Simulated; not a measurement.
A crystal relaxed with r2SCAN has space group Amm2 (No. 38) and a = 4.198 Å, b = 8.447 Å, c = 11.989 Å.

| atom | site | x | y | z |
| --- | --- | --- | --- | --- |
| Xx | 2a | 0.0000 | 0.5000 | 0.4985 |
| Al | 4e | 0.5000 | 0.7495 | 0.2504 |
| Al | 2a | 0.0000 | 0.5000 | 0.9977 |
| Sb | 2b | 0.5000 | 0.5000 | 0.6086 |
| Sb | 4d | 0.0000 | 0.2285 | 0.8850 |
| Sb | 2b | 0.5000 | 0.5000 | 0.1244 |

The r2SCAN gap is direct at Γ: 0.03 eV. (This is within a few times the smearing of 0.02 eV, so the filling near the edges can be smeared.) The HSE06 gap is direct at Γ: 0.41 eV. PBE gives a gap of zero: filled and empty bands touch at Σ₀–Γ (0.90 of the way from Σ₀). Meshes: r2SCAN 6×4×4, HSE06 4×2×2, PBE 6×4×4.

Task: Which element is Xx?
A. Ga
B. B
C. In
D. Tl

Result: B. Xx is B: an ordered 8-atom cell of Al3BSb4 on the zincblende lattice (Amm2). B is surrounded by 4 Sb at 2.36–2.48 Å; Al is surrounded by 4 Sb at 2.59–2.71 Å; Al is surrounded by 4 Sb at 2.59–2.66 Å; Sb is surrounded by 2 B at 2.48 Å and 2 Al at 2.71 Å; Sb is surrounded by 1 B at 2.36 Å and 3 Al at 2.65–2.66 Å; Sb is surrounded by 4 Al at 2.59 Å.

Spin-unpolarised throughout. Whether this structure exists isn't addressed.

No spin-orbit coupling is included; it can move band edges with weight on the heavy atoms by tenths of an eV.

Gaps or overlaps of about a tenth of an eV are at the limit of these meshes: between the points read a gap can be smaller or closed.

The meshes of the hybrids are coarse, so their gaps aren't converged to the digits shown.

Wall time of the runs with 8 atoms in the input: r2SCAN single point, 13 s; PBE band structure, 14 s; PBE relaxation, 38 s; r2SCAN relaxation, 70 s; HSE06 single point, 84 s. They ran on 4 threads of Arm Neoverse V2. Launch command: `dft run input.yaml --threads 4 --pin off --max-ram 6451MiB --backend cpu --events-out ev --progress --plain --runs-dir out`. This isn't a like-for-like benchmark. The hosts were shared, and the program was a development build.
